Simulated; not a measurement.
The system is VSe.

```
CELL_PARAMETERS angstrom
4.12963 0.00000 0.00000
0.00000 4.12963 0.00000
0.00000 0.00000 6.04657
ATOMIC_POSITIONS crystal
V 0.00000 0.00000 0.00000
V 0.50000 0.50000 0.00000
Se 0.50000 0.00000 0.26700
Se 0.00000 0.50000 0.73300
```

The cell was built by a generator and needn't be a form met in nature.

Program: an electronic-structure code. Alike in all runs: task single point; potentials or basis built-in PAW; cell as given; k mesh 5 × 5 × 3; cutoff (eV) 420; smearing gaussian 0.05 eV. Hardware: 2 threads of Arm Neoverse V1, on a shared host.

Question: Order these runs on this cell by their wall time, lowest first.
A. level PBE+U; spin collinear, ferromagnetic start; U V d U = 4 eV
B. level LDA+U; spin collinear, random start; U V d U = 6 eV
C. level PBE+U; spin collinear, antiferromagnetic start; U V d U = 3 eV

Answer: A (78 s), B (170 s), C (440 s).

Caveats: the magnetic or orbital state may not be the lowest; the starting moments weren't kept (some runs).
